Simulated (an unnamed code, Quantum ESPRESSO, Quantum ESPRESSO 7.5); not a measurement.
## blue phosphorene, 2 layers, AB stacking against a metal electrode

Aim: potential against charge for blue phosphorene, 2 layers, AB stacking facing a metal electrode, and the capacitance that follows.

Program: Quantum ESPRESSO 7.5. Level of theory: plane-wave DFT, PBE, GBRV ultrasoft pseudopotentials (geometry by the unnamed code with PAW datasets; geometry under PBE-D3(BJ)). Results are calculated unless marked as measured.

**1. The structure**

The cell holds 4 atoms: 4 P. Its edges and angles: a = 3.280 Å, b = 3.280 Å, c = 21.780 Å, α = 90.0°, β = 90.0°, γ = 120.0°. It derives from P. Vacuum lies along c.

**2. Geometry from the unnamed code**

A relaxation in the unnamed code fixes the structure of this slab for the runs on it.

input.yaml reads:

```yaml
crystal:
  lattice:
    - [3.28, 0.0, 0.0]
    - [-1.64, 2.8405633244, 0.0]
    - [0.0, 0.0, 21.78]
  atoms:
    - { symbol: P, position: [0.6666666667, 0.3333333333, 0.3673094582] }
    - { symbol: P, position: [0.3333333333, 0.6666666667, 0.4242424242] }
    - { symbol: P, position: [0.0, 0.0, 0.5757575758] }
    - { symbol: P, position: [0.6666666667, 0.3333333333, 0.6326905418] }
kpoints:
  mp_grid: { grid: [12, 12, 1] }
hamiltonian:
  xc: pbe
  dispersion: d3bj
scf:
  occupations: { method: fermi_dirac, width: 0.05 }
  convergence: { dr2_threshold: 1.0e-08 }
efield:
  axis: 3
  dipole_correction: true
  ramp_position: 0.97
  ramp_width: 0.04
relax:
  f_tol: 0.01
  cell: { fix: [c, alpha, beta] }
output:
  write_potential: true
  write_density: true
  volumetric_format: npy
```

Launch:

```sh
$ dft run input.yaml --threads 4 --pin off --max-ram 8192MiB --backend cpu --events-out ev --progress --plain --runs-dir out
```

Numbers of over 12 decimals in the logs are rounded to 6 here.

The program printed:

```text
Warning: relax.cell: scf.convergence.dr2_threshold = 1e-8 eV is looser than the 4e-10 eV advised for a relaxation that steers and ends on the stress (1e-10 eV for each atom of the cell: 4). What an SCF threshold leaves in a stress goes as its square root, and in the free energy as the threshold itself, and one threshold admits the most on a small cell: [figures from the program's tests cut] Set scf.convergence.dr2_threshold to 4e-10 eV or tighter. The threshold is an SCF's pass mark: one that does not reach it within its budget of iterations ends unconverged, or closes short of it on a stop that the run arms, and scf.convergence.dr2_threshold's page says what that costs each kind of run
Engine: dft, aarch64-unknown-linux-gnu
Pseudopotentials: kind: paw
Pseudopotential: P, paw, valence charge 5, recommended cutoff 420 eV (normal), P.paw
Functional definition: PBE
  parameter kappa = 0.804
  parameter beta = 0.066725
  exchange = pbe_x(kappa = kappa, mu = beta*pi^2/3)
  correlation = pbe_c(beta = beta)
Crystal: 4 atoms, lattice volume = 202.925 Å³
Basis set: ecut = 420 eV, 4045 PW (Γ), exchange–correlation on 48×48×300 points (8 copies of the dense FFT grid, shifted against one another)
Bands: 14, of which v1, the nominal top of the filled ones, is band 10 counted from 1 (9 counted from 0)
Symmetry: 6 space group operations
k-points: 19 of 144 (time reversal used)
Non-local potential: P, projectors of the file, l = 0: 2, l = 1: 2, l = 2: 2
PAW form: soft (Blöchl's): semilocal exchange-correlation on the pseudo side does not see the compensation charge
PAW one-centre angular grid: P, 110 points (default); XC on 64 Gauss nodes
Initial density: superposition of atomic densities (neutral atoms: chi_scale 0, normalization atom), corrected by the library's trained network
Initial wavefunctions: pseudopotential atomic-orbital guess
Functional: x = pbe(κ = 0.804, μ = 0.219515), c = pbe(β = 0.066725)
SCF iter   1: F=—  HF=-3023.642633 eV  |F-HF|=—  |Δ(HF+E_count)|=         —  Δρ=1.46e-3  dr2=2.45e-2  ethr=1.77e-3  p=-0.000 e·Å  D=-7.38e-5 V/Å  ΔV_dip=0.00 eV  dr2_dipole=1.55e-8  V_vac-E_F(+/−)=4.81/4.81 eV  ⟨swp⟩=9.7  Hψ=2354  notcnv=0
efield: sawtooth ramp at fractional position 0.9700 (set: `efield.ramp_position`, or a place that a band, a saddle search or an elastic batch's reference lends), width 0.0400; the density the first Hamiltonian is built on has a dipole p = -0.000 e·Å; the dipole correction subtracts the counter field D = -7.38e-5 V/Å, which shifts the + side's vacuum level by +0.00 eV against the − side's; the planar-averaged density in the ramp window peaks in size at 4.6e-6 e/Å³
preconditioner: auto → none  [insulator: Δε(μ)=1.126 eV  Ē_g=8.757 eV  σ=0.050 eV  W_gap=1.00  n_scr=12 (ndim 8)  ℏωp=11.7 eV  f_vac=0.548  D(μ)=0.00/eV (n_scr^D=0)  ε∞_Penn≈2.8]
SCF iter   2: F=—  HF=-3023.657249 eV  |F-HF|=—  |Δ(HF+E_count)|=   1.46e-2  Δρ=2.79e-3  dr2=1.30e-1  ethr=1.23e-4  p=0.000 e·Å  D=9.45e-6 V/Å  ΔV_dip=-0.00 eV  dr2_dipole=2.50e-8  V_vac-E_F(+/−)=5.16/5.16 eV  ⟨swp⟩=4.1  Hψ=748  notcnv=0
SCF iter   3: F=—  HF=-3023.640374 eV  |F-HF|=—  |Δ(HF+E_count)|=   1.69e-2  Δρ=6.05e-4  dr2=2.28e-3  ethr=1.23e-4  p=-0.000 e·Å  D=-2.37e-5 V/Å  ΔV_dip=0.00 eV  dr2_dipole=4.71e-9  V_vac-E_F(+/−)=4.96/4.95 eV  ⟨swp⟩=3.0  Hψ=501  notcnv=0
SCF iter   4: F=—  HF=-3023.640317 eV  |F-HF|=—  |Δ(HF+E_count)|=   5.67e-5  Δρ=1.60e-4  dr2=3.58e-5  ethr=1.14e-5  p=0.000 e·Å  D=2.67e-5 V/Å  ΔV_dip=-0.00 eV  dr2_dipole=2.80e-8  V_vac-E_F(+/−)=4.99/4.99 eV  ⟨swp⟩=2.4  Hψ=395  notcnv=0
SCF iter   5: F=—  HF=-3023.640346 eV  |F-HF|=—  |Δ(HF+E_count)|=   2.92e-5  Δρ=5.96e-5  dr2=4.66e-6  ethr=1.79e-7  p=-0.000 e·Å  D=-1.04e-4 V/Å  ΔV_dip=0.00 eV  dr2_dipole=4.01e-7  V_vac-E_F(+/−)=5.00/4.99 eV  ⟨swp⟩=2.2  Hψ=469  notcnv=0
SCF iter   6: F=—  HF=-3023.640332 eV  |F-HF|=—  |Δ(HF+E_count)|=   1.38e-5  Δρ=4.03e-5  dr2=3.06e-5  ethr=2.33e-8  p=0.001 e·Å  D=6.05e-4 V/Å  ΔV_dip=-0.01 eV  dr2_dipole=1.40e-5  V_vac-E_F(+/−)=4.99/5.00 eV  ⟨swp⟩=3.1  Hψ=534  notcnv=0  recentre
SCF iter   7: F=—  HF=-3023.640327 eV  |F-HF|=—  |Δ(HF+E_count)|=   5.08e-6  Δρ=1.07e-5  dr2=6.24e-7  ethr=2.33e-8  p=-0.000 e·Å  D=-6.95e-5 V/Å  ΔV_dip=0.00 eV  dr2_dipole=1.87e-7  V_vac-E_F(+/−)=5.00/4.99 eV  ⟨swp⟩=2.3  Hψ=378  notcnv=0
SCF iter   8: F=—  HF=-3023.640327 eV  |F-HF|=—  |Δ(HF+E_count)|=   4.27e-8  Δρ=3.97e-6  dr2=3.82e-8  ethr=3.12e-9  p=0.000 e·Å  D=2.68e-6 V/Å  ΔV_dip=-0.00 eV  dr2_dipole=1.84e-10  V_vac-E_F(+/−)=4.99/4.99 eV  ⟨swp⟩=2.7  Hψ=465  notcnv=0
SCF iter   9: F=-3023.640327 eV  HF=-3023.640327 eV  |F-HF|=7.27e-9  |Δ(HF+E_count)|=   1.47e-8  Δρ=1.15e-6  dr2=9.05e-9  ethr=5.00e-11  p=-0.000 e·Å  D=-2.05e-6 V/Å  ΔV_dip=0.00 eV  dr2_dipole=7.39e-11  V_vac-E_F(+/−)=4.99/4.99 eV  ⟨swp⟩=10.6  Hψ=1979  notcnv=0
SCF 1 converged in 9 iterations: F = -3023.640327 eV  dr2 = 9.05e-9
  greatest PAW one-centre occupation: 0.819 electrons in one spin orbital (limit 2), on the P atom at site 1 (counted from 0), in its partial waves of l = 0
relax step   1: F+E_penalty+E_count = -3023.64032724 eV  Δ(F+E_penalty+E_count) = +0.000e0 eV  max|allowed force component| = 3.850e-2 eV/Å  Δτ_max = 0.0000 Å  P = -0.398 GPa  Ω = 202.925 Å³  fix = [c, alpha, beta]  reactions: c -0.088 GPa  (9 SCF iters, accepted)
Crystal: 4 atoms, lattice volume = 199.676 Å³
Basis set: ecut = 420 eV, 3985 PW (Γ), exchange–correlation on 48×48×300 points (8 copies of the dense FFT grid, shifted against one another)
Initial density: handed on by an earlier stage of this run
Initial wavefunctions: those handed on with the density
iter 1 solved again at ethr=2.00e-5 eV; its pass at ethr=3.10e-3 eV (dr2=4.00e-3 eV) is discarded
SCF iter   1: F=—  HF=-3023.643594 eV  |F-HF|=—  |Δ(HF+E_count)|=         —  Δρ=1.12e-3  dr2=3.89e-3  ethr=2.00e-5  p=-0.000 e·Å  D=-2.05e-6 V/Å  ΔV_dip=0.00 eV  dr2_dipole=8.03e-11  V_vac-E_F(+/−)=5.03/5.03 eV  ⟨swp⟩=2.1  Hψ=2453  notcnv=0
efield: sawtooth ramp at fractional position 0.9700 (set: `efield.ramp_position`, or a place that a band, a saddle search or an elastic batch's reference lends), width 0.0400; the density the first Hamiltonian is built on has a dipole p = -0.000 e·Å; the dipole correction subtracts the counter field D = -2.05e-6 V/Å, which shifts the + side's vacuum level by +0.00 eV against the − side's; the planar-averaged density in the ramp window peaks in size at 8.9e-8 e/Å³
[...]
SCF iter   6: F=—  HF=-3023.645187 eV  |F-HF|=—  |Δ(HF+E_count)|=   2.05e-5  Δρ=4.62e-5  dr2=3.92e-5  ethr=3.46e-8  p=0.001 e·Å  D=6.95e-4 V/Å  ΔV_dip=-0.02 eV  dr2_dipole=1.78e-5  V_vac-E_F(+/−)=5.00/5.02 eV  ⟨swp⟩=2.8  Hψ=518  notcnv=0  recentre
SCF iter   7: F=—  HF=-3023.645181 eV  |F-HF|=—  |Δ(HF+E_count)|=   6.58e-6  Δρ=9.68e-6  dr2=7.29e-7  ethr=3.46e-8  p=-0.000 e·Å  D=-5.83e-5 V/Å  ΔV_dip=0.00 eV  dr2_dipole=1.33e-7  V_vac-E_F(+/−)=5.01/5.01 eV  ⟨swp⟩=2.2  Hψ=385  notcnv=0
SCF iter   8: F=—  HF=-3023.645180 eV  |F-HF|=—  |Δ(HF+E_count)|=   1.14e-7  Δρ=3.22e-6  dr2=1.05e-8  ethr=3.65e-9  p=0.000 e·Å  D=1.40e-6 V/Å  ΔV_dip=-0.00 eV  dr2_dipole=1.47e-10  V_vac-E_F(+/−)=5.01/5.01 eV  ⟨swp⟩=2.3  Hψ=390  notcnv=0
SCF iter   9: F=-3023.645180 eV  HF=-3023.645180 eV  |F-HF|=3.68e-9  |Δ(HF+E_count)|=   7.83e-9  Δρ=5.53e-7  dr2=3.19e-9  ethr=5.00e-11  p=-0.000 e·Å  D=-5.72e-6 V/Å  ΔV_dip=0.00 eV  dr2_dipole=8.63e-10  V_vac-E_F(+/−)=5.01/5.01 eV  ⟨swp⟩=10.1  Hψ=1915  notcnv=0
SCF 3 converged in 9 iterations: F = -3023.645180 eV  dr2 = 3.19e-9
relax step   3: F+E_penalty+E_count = -3023.64518045 eV  Δ(F+E_penalty+E_count) = -2.873e-3 eV  max|allowed force component| = 3.595e-2 eV/Å  Δτ_max = 0.0474 Å  P = -0.058 GPa  Ω = 200.139 Å³  energy of the carried Pulay correction = +1.367e-4 eV  fix = [c, alpha, beta]  reactions: c -0.085 GPa  (9 SCF iters, accepted)
[...]
relax step   4: F+E_penalty+E_count = -3023.64529020 eV  Δ(F+E_penalty+E_count) = -1.098e-4 eV  max|allowed force component| = 1.174e-3 eV/Å  Δτ_max = 0.0117 Å  P = -0.015 GPa  Ω = 200.160 Å³  energy of the carried Pulay correction = +1.357e-4 eV  fix = [c, alpha, beta]  reactions: c -0.007 GPa  (7 SCF iters, accepted)
Initial wavefunctions: pseudopotential atomic-orbital guess (no wavefunctions were taken with the density)
iter 1 solved again at ethr=9.16e-7 eV; its pass at ethr=3.10e-3 eV (dr2=1.83e-4 eV) is discarded
SCF iter   1: F=—  HF=-3023.645196 eV  |F-HF|=—  |Δ(HF+E_count)|=         —  Δρ=6.24e-6  dr2=9.89e-9  ethr=9.16e-7  p=-0.000 e·Å  D=-1.35e-6 V/Å  ΔV_dip=0.00 eV  dr2_dipole=5.89e-11  V_vac-E_F(+/−)=5.01/5.01 eV  ⟨swp⟩=3.8  Hψ=3249  notcnv=0
efield: sawtooth ramp at fractional position 0.9700 (set: `efield.ramp_position`, or a place that a band, a saddle search or an elastic batch's reference lends), width 0.0400; the density the first Hamiltonian is built on has a dipole p = -0.000 e·Å; the dipole correction subtracts the counter field D = -1.35e-6 V/Å, which shifts the + side's vacuum level by +0.00 eV against the − side's; the planar-averaged density in the ramp window peaks in size at 8.4e-8 e/Å³
eigensolver tolerance schedule: the retry pair's looser diagonalisation over-reported the residual by 18511.87 of it (diagonalisation noise at an unbounded share of the residual, at the tolerance the schedule requests for it); recorded, not acted on — ethr = c·dr2/N_el stays at c = 1.0e-1
preconditioner: auto → none  [insulator: Δε(μ)=1.208 eV  Ē_g=8.812 eV  σ=0.050 eV  W_gap=1.00  n_scr=12 (ndim 8)  ℏωp=11.7 eV  f_vac=0.541  D(μ)=0.00/eV (n_scr^D=0)  ε∞_Penn≈2.8]
SCF iter   2: F=—  HF=-3023.645169 eV  |F-HF|=—  |Δ(HF+E_count)|=   2.70e-5  Δρ=3.26e-6  dr2=1.46e-8  ethr=4.95e-11  p=0.000 e·Å  D=3.81e-6 V/Å  ΔV_dip=-0.00 eV  dr2_dipole=5.14e-10  V_vac-E_F(+/−)=5.01/5.01 eV  ⟨swp⟩=15.2  Hψ=2777  notcnv=0
SCF iter   3: F=—  HF=-3023.645169 eV  |F-HF|=—  |Δ(HF+E_count)|=   1.28e-8  Δρ=2.39e-6  dr2=2.71e-8  ethr=4.95e-11  p=-0.000 e·Å  D=-6.50e-6 V/Å  ΔV_dip=0.00 eV  dr2_dipole=1.60e-9  V_vac-E_F(+/−)=5.01/5.01 eV  ⟨swp⟩=2.2  Hψ=386  notcnv=0
SCF iter   4: F=-3023.645169 eV  HF=-3023.645169 eV  |F-HF|=6.24e-10  |Δ(HF+E_count)|=   5.57e-9  Δρ=2.45e-7  dr2=5.20e-10  ethr=4.95e-11  p=0.000 e·Å  D=2.39e-6 V/Å  ΔV_dip=-0.00 eV  dr2_dipole=1.94e-10  V_vac-E_F(+/−)=5.01/5.01 eV  ⟨swp⟩=7.7  Hψ=1862  notcnv=0
SCF 5 converged in 4 iterations: F = -3023.645169 eV  dr2 = 5.20e-10
  greatest PAW one-centre occupation: 0.819 electrons in one spin orbital (limit 2), on the P atom at site 2 (counted from 0), in its partial waves of l = 0
relax step   5: F+E_penalty+E_count = -3023.64516884 eV  Δ(F+E_penalty+E_count) = +1.214e-4 eV  max|allowed force component| = 1.114e-3 eV/Å  Δτ_max = 0.0000 Å  P = -0.016 GPa  Ω = 200.160 Å³  fix = [c, alpha, beta]  reactions: c -0.008 GPa  stress off target by 2.02e-2 GPa on what of the cell is left free  SCF on the basis re-selected at this cell (its energy is not comparable with the rows above)  (4 SCF iters)
basis re-selected at this cell: Δ(F+E_penalty+E_count) = +1.214e-4 eV, ΔP = -0.002 GPa vs the last step (what re-selecting the basis moved, of the pressure what is left beyond the Pulay correction that the steps carried, after the strain that the cell walked since its last selection, with what the two solves' SCF thresholds leave and, on support functions, any second-order correction that the steps lacked; it is no m [...]
SCF converged after 4 iterations
Free energy (F): -3023.645169 eV
Harris-Foulkes:  -3023.645169 eV  (|F-HF|=6.24e-10)
Internal energy: -3023.645167 eV  (E = F + TS)
E sigma→0 (E₀):  -3023.645168 eV
Entropy (-TS):   -0.000002 eV (-0.000 meV/atom)
Fermi energy:    -0.269452 eV
Dipole field:    D = -0.000016 V/Å  (p = -0.000018 e·Å, saw-weighted, corrected)
Work function:   Φ+ = 5.0059 eV   Φ− = 5.0055 eV
Levels:          The Fermi level and band energies are counted from a zero that moves with the ramp; work functions are not
--- Per-component energies (eV) ---
  E_band       = -133.739648
  E_kinetic    = 278.814300
  E_local      = -5712.360302  (includes V_loc(G=0)·N_el)
  E_nonlocal   = 136.133068
  E_hartree    = 2717.341530
  E_xc         = -244.338740
  E_vxc        = -240.829668  (∫ρ·V_xc dr)
  E_paw        = -2277.387566  (= ΣΔE_a)
  E_vpaw       = -30.179680  (= ΣTr[D̂ρ^β])
  E_aug_tail   = 0.000013  (compensation charges beyond the density's cutoff)
  E_efield     = 0.000000  (sawtooth field / dipole correction)
  E_vefield    = 0.000071  (∫n·V_field dr)
  E_ewald      = 2079.215080
  E_disp       = -1.062550  (pairwise vdW)
  E_smearing   = -0.000002  (= −TS)
  E_closure    = -0.000000  (closes the sum)
  Σ components = -3023.645169   (vs F -3023.645169, Δ=0.00e0)
--- Forces (eV/Å), atoms counted from 1 ---
  atom   1  P      0.00000000    -0.00000000     0.00110016
  atom   2  P      0.00000000     0.00000000    -0.00111290
  atom   3  P      0.00000000    -0.00000000     0.00111159
  atom   4  P      0.00000000     0.00000000    -0.00109548
  max |Σ_I F_I| component: 3.37e-6 eV/Å
--- Stress (GPa, compression-positive) ---
       -0.020244       0.000000       0.000000
        0.000000      -0.020244      -0.000000
        0.000000      -0.000000      -0.007836
  P = ⅓ Tr σ = -0.0161 GPa (-0.161 kbar)
--- Band table (eV; the first three rows and the last of 19) ---
  k-point 0: bands = [... 6 lower, -1.5164, -1.5126, -1.5126, -1.0378, 2.4699, 2.4699, 2.4770, 2.5607]
  k-point 1: bands = [... 6 lower, -2.3681, -1.7816, -1.7584, -0.9859, 2.1649, 2.2596, 2.7910, 2.8940]
  k-point 2: bands = [... 6 lower, -2.3370, -2.3015, -2.2661, -0.9068, 1.5108, 1.5641, 3.4185, 3.5593]
  k-point 18: bands = [... 6 lower, -3.2986, -3.2691, -3.2691, -3.1046, 0.6798, 0.6798, 3.3860, 4.0755]
--- Relaxed structure (4 steps of the walk, 4 accepted, 1 SCFs on fresh bases) ---
  F+E_penalty+E_count = -3023.64516884 eV   max|allowed force component| = 1.114e-3 eV/Å   (the final SCF, on the basis selected at the relaxed cell)
  cell:  # Å, volume = 200.1596 Å³
    - [3.257571, 0, 0]
    - [-1.628786, 2.821140, 0]
    - [0, 0, 21.78]
  atoms:
    - { symbol: P, position: [0.666667, 0.333333, 0.366439] }
    - { symbol: P, position: [0.333333, 0.666667, 0.423508] }
    - { symbol: P, position: [-2.250410634866379e-17, -1.850371707600888e-17, 0.576492] }
    - { symbol: P, position: [0.666667, 0.333333, 0.633561] }
```

The job ended after 6 s (4 threads of Arm Neoverse V2, shared host; peak memory 0.44 GiB).

Relaxation path:

```
step  energy less that of the first step (eV)  largest force component (eV/Å)  pressure (GPa)  volume (Å³)
   1                                   0.0000                          0.0385           -0.40       202.93
   2                                  -0.0020                          0.2080           -0.11       199.68
   3                                  -0.0049                          0.0359           -0.06       200.14
   4                                  -0.0050                          0.0012           -0.01       200.16
  5*                                  -0.0048                          0.0011           -0.02       200.16
```

Relaxation steps marked * repeat the geometry before them on a plane-wave basis chosen anew for their cell, so energy and pressure can jump there.

Forces are held to the 6 operations that the run works with; a distortion that breaks them can't arise in this run.

```
cell as run  before  after  change
      a (Å)   3.280  3.258  -0.7 %
      b (Å)   3.280  3.258  -0.7 %
```

The atoms that moved most (Å, along periodic axes as changes of fractional coordinates times the final cell, across vacuum about the mean position):

```
atom     dx     dy      dz  length
  P1  0.000  0.000  -0.019   0.019
  P4  0.000  0.000   0.019   0.019
  P3  0.000  0.000   0.016   0.016
  P2  0.000  0.000  -0.016   0.016
```

Final coordinates:

```xyz
4
Lattice="3.2576 0.0000 0.0000 -1.6288 2.8211 0.0000 0.0000 0.0000 21.7800" Properties=species:S:1:pos:R:3
P     1.6288    0.9404    7.9810
P     0.0000    1.8808    9.2240
P     0.0000    0.0000   12.5560
P     1.6288    0.9404   13.7990
```

This step gave:

| Item | Value |
| --- | --- |
| free energy | -3023.6452 eV |
| Fermi energy | -0.2695 eV |
| gap by band count | 1.208 eV |
| symmetry operations | 6 |
| dipole along the normal | -1.81e-5 e·Å |
| vacuum level at the upper face over a Fermi level inside the gap | 5.006 eV |
| vacuum level at the lower face over a Fermi level inside the gap | 5.006 eV |

(Continued in part 2 of 5.)

[Logs are printed without paths, hosts, clocks, repeated set-up lines and the standing remarks that a program may print on its own settings, such as how far it seeks lower states.]

[Hosts, paths, dates, database ids (printed as entryN), source tags and the programs' standing remarks are cut or masked in the printed files.]

[Maps of the electrostatic potential energy from the unnamed code leave out the sawtooth potential of an applied field or a dipole correction, so their vacuum need not be flat; planar profiles and work functions include it.]
